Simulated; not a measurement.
## Two states of VF2

```
CELL_PARAMETERS angstrom
4.84805 0.00000 0.00000
0.00000 4.84805 0.00000
0.00000 0.00000 3.18687
ATOMIC_POSITIONS crystal
V 0.00000 0.00000 0.00000
V 0.50000 0.50000 0.50000
F 0.30400 0.30400 0.00000
F 0.69600 0.69600 0.00000
F 0.80400 0.19600 0.50000
F 0.19600 0.80400 0.50000
```

Level: PBE, with U_eff = 4.75 eV on V d (all-electron-ortho-atomic projectors); 420 eV; 5×5×7 Γ-centred mesh; gaussian occupations (width 0.0501 eV); the program, fixed geometry.

State A: V1 up, V2 down (collinear spin). State B: V1 up, V2 up (collinear spin).

**Question.** Compare the two self-consistent states.

**Answer.** They are level within 1 meV an atom.

```json
{"state": "A", "free energy (meV/atom)": "0.0", "largest moment in a small sphere (μB)": "2.27", "net moment (μB/cell)": "0.00", "gap on mesh (eV)": "3.75", "pressure (GPa)": "8.0", "largest force (eV/Å)": "0.09"}
{"state": "B", "free energy (meV/atom)": "0.8", "largest moment in a small sphere (μB)": "2.28", "net moment (μB/cell)": "6.00", "gap on mesh (eV)": "2.78", "pressure (GPa)": "8.0", "largest force (eV/Å)": "0.10"}
```

Origin: a known structure type with other elements, at an estimated volume, so it need not be a known compound. Caveats: an odd or shifted mesh can miss the band edges, so this level's true gap may be smaller.

Run times: of two timed runs behind this (inputs of 6 atoms), the shorter needed 58 s of wall time and the longer 73 s, on one thread (processor not recorded). The program was a development build.
